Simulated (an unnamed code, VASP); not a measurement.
# One calculation of CuI2, two programs

```xyz
3
Lattice="0.0000 3.5113 3.5113 3.5113 0.0000 3.5113 3.5113 3.5113 0.0000" Properties=species:S:1:pos:R:3 pbc="T T T"
Cu    0.0000    0.0000    0.0000
I     1.7556    1.7556    1.7556
I     5.2669    5.2669    5.2669
```

The cell comes from a database or a generator and needn't be the stable form of this composition.

Alike in both runs: task single point; functional LDA; k mesh 5 × 5 × 5; occupations gaussian, width 0.05 eV; no spin polarisation.

|  | VASP | unnamed code |
| --- | --- | --- |
| version | VASP 6.6.1 | unnamed code |
| potentials or method | VASP PAW LDA potentials, release 64 (Cu, I) | unnamed-code PAW |
| plane-wave cutoff (eV) | 520 | 420 |
| valence electrons in the cell | 25 | 53 |

VASP gave:

* gap on the k mesh at the Fermi level (eV): none
* pressure (GPa): -1.8

Estimate the unnamed code's values.

gap on the k mesh at the Fermi level (eV): none; pressure (GPa): -2.0.

A gap of «none» marks a metal or a gap that the smearing closes. The two sets of potentials don't hold the same shells in valence.

Caveats: an odd number of electrons without spin polarisation forces a metal; a magnetic or distorted state may lie lower; the run has no spin polarisation; semilocal functionals often make such compounds metallic where correlation or magnetic order opens a gap, which also shifts bond lengths; the PAW data sets come from PBE, with cores solved anew for the run's functional, which leaves a small shift of forces and pressure (unnamed code). The runs have no spin-orbit coupling, so splittings on I are missing.

Run times:

- unnamed code: 1.8 s of wall time on 2 threads of an Arm Neoverse V1, started by `dft run input.yaml --threads 2 --pin off --max-ram 5632MiB --backend cpu --events-out ev --progress --plain --runs-dir out`.

Each run was timed once on a host shared with other jobs, which can slow it. A run may also have computed things that aren't shown. The unnamed code was a development build. These times show the scale of the cost.
